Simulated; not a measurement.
The system is ZnO.

```
CELL_PARAMETERS angstrom
1.43323 -3.52708 0.00000
1.43323 3.52708 0.00000
0.00000 0.00000 2.83849
ATOMIC_POSITIONS crystal
Zn 0.00000 0.00000 0.00000
O 0.50000 0.50000 0.50000
```

The cell was built by a generator and needn't be a form met in nature.

| Property | Result |
| --- | --- |
| Program | unnamed code |
| Task | relaxation of cell and atoms |
| Functional | PBEsol |
| Dispersion | D3(BJ) |
| Potentials or basis | built-in PAW |
| Cutoff | 420 eV (not typed: the program's choice for these potentials) |
| k mesh | 10 × 10 × 9 |
| Occupations | fermi-dirac, width 0.05 eV |
| Spin | no spin polarisation |

At the start: volume 14.35 Å³/atom.

Where does the relaxation end?

It ends after 13 steps and the volume is 11.05 Å³/atom (-23.0 %); space group Cmmm (No. 65, to 0.05 Å).

The path:
```
step  energy change (eV)  largest force (eV/Å)  volume (Å³)
   1              0.0000                0.0000        28.70
   2             -0.0502                0.0000        26.85
   3             -0.0837                0.0000        25.12
   4             -0.1064                0.0000        23.72
   5             -0.1203                0.0000        22.46
   6             -0.1208                0.0000        22.48
   7             -0.1208                0.0000        22.51
   8             -0.1131                0.0000        22.51
   9             -0.1158                0.0000        22.10
  10             -0.1156                0.0000        22.16
  11             -0.1141                0.0000        22.16
  12             -0.1144                0.0000        22.10
  13             -0.1141                0.0000        22.10
```

Final structure:
```cif
data_structure
_symmetry_space_group_name_H-M 'P 1'
_symmetry_Int_Tables_number 1
_cell_length_a 3.1296
_cell_length_b 3.1296
_cell_length_c 2.7643
_cell_angle_alpha 90.000
_cell_angle_beta 90.000
_cell_angle_gamma 125.300
_cell_volume 22.10
loop_
_atom_site_label
_atom_site_type_symbol
_atom_site_fract_x
_atom_site_fract_y
_atom_site_fract_z
_atom_site_occupancy
Zn1 Zn 0.00000 0.00000 0.00000 1
O1 O 0.50000 0.50000 0.50000 1
```

Caveat: the volume moved by over 15 %; the plane-wave basis is chosen anew once the cell has moved, so the energies of steps on either side of that aren't comparable; the pressure holds a Pulay correction of +0.8 GPa for the finite cutoff; pairwise dispersion overbinds metals, which lowers pressure and volume; the PAW data sets come from PBE, with cores solved anew for the run's functional, which leaves a small shift of forces and pressure.

Cost: the PBEsol+D3(BJ) cell relaxation behind this (2 atoms in its input) took 25 s (wall time) on 2 threads of Intel Xeon at 2.7 GHz, with a peak memory of 0.4 GiB. Launch command: `dft run input.yaml --threads 2 --pin off --max-ram 5632MiB --backend cpu --events-out ev --progress --plain --runs-dir out`. The host was shared with other jobs. The program was a development build.
